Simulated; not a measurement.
Computed with DFT PBE, scalar-relativistic, plane waves, PAW. Settings: cutoff 420 eV, Γ-centred meshes spaced at most about 0.3 Å⁻¹, and about 0.25 Å⁻¹ or finer for metals (2π included), Gaussian smearing. No spin polarisation.

Each guess is relaxed in cell and atoms at zero pressure, on a coarse mesh first where it starts far from rest and then on a converged one. The steps can't lower the symmetry of the start, but it can rise. Energies are static (0 K, no zero-point motion).

Two unrelaxed guesses for InGe2O2:

A.

Space group P6/mmm (No. 191). a = 3.858 Å, b = 3.858 Å, c = 6.863 Å, α = 90.00°, β = 90.00°, γ = 120.00°
| atom | site | symmetry | x | y | z |
| --- | --- | --- | --- | --- | --- |
| In | 1b | 6/mmm | 0.0000 | 0.0000 | 0.5000 |
| Ge | 2e | 6mm | 0.0000 | 0.0000 | 0.8066 |
| O | 2c | -6m2 | 0.3333 | 0.6667 | 0.0000 |

B.

Space group P-3m1 (No. 164). a = 4.009 Å, b = 4.009 Å, c = 6.512 Å, α = 90.00°, β = 90.00°, γ = 120.00°
| atom | site | symmetry | x | y | z |
| --- | --- | --- | --- | --- | --- |
| In | 1a | -3m. | 0.0000 | 0.0000 | 0.0000 |
| Ge | 2d | 3m. | 0.6667 | 0.3333 | 0.3605 |
| O | 2d | 3m. | 0.6667 | 0.3333 | 0.7313 |

Question: Do they relax into the same structure? If not, which is lower?

Answer: No. B ends lower, by 1.00 eV/atom. A: P6/mmm at 17.7 Å³/atom → P6/mmm at 20.8 Å³/atom; B: P-3m1 at 18.1 Å³/atom → P-3m1 at 19.4 Å³/atom. The shortest distance is 2.16 Å (O–O) in the end of A and 1.98 Å (Ge–O) in the end of B. The end of A holds Ge–Ge pairs (shortest 2.37 Å); in the end of B the shortest Ge–Ge distance is 3.30 Å. End of A. Conventional cell: a = 3.733 Å, c = 8.615 Å. Around In lie 2 Ge at 3.12 Å and 6 In at 3.73 Å; Ge is surrounded by 1 Ge at 2.37 Å, 6 O at 2.46 Å and 1 In at 3.12 Å; O is surrounded by 3 O at 2.16 Å and 6 Ge at 2.46 Å. End of B. Conventional cell: a = 3.618 Å, c = 8.549 Å. In is surrounded by 6 In at 3.62 Å, 6 Ge at 3.65 Å and 6 O at 4.14 Å; around Ge lie 1 O at 1.98 Å, 3 O at 2.17 Å, 3 Ge at 3.30 Å, 6 Ge at 3.62 Å and 3 In at 3.65 Å; O is surrounded by 1 Ge at 1.98 Å, 3 Ge at 2.17 Å, 3 O at 2.52 Å, 6 O at 3.62 Å, 9 Ge at 4.13–4.22 Å and 3 In at 4.14 Å.

Ends held by symmetry can be saddle points. In P-3m1, P6/mmm an odd number of electrons in the primitive cell allows no gap without spin; a larger cell or a magnetic state could open one.
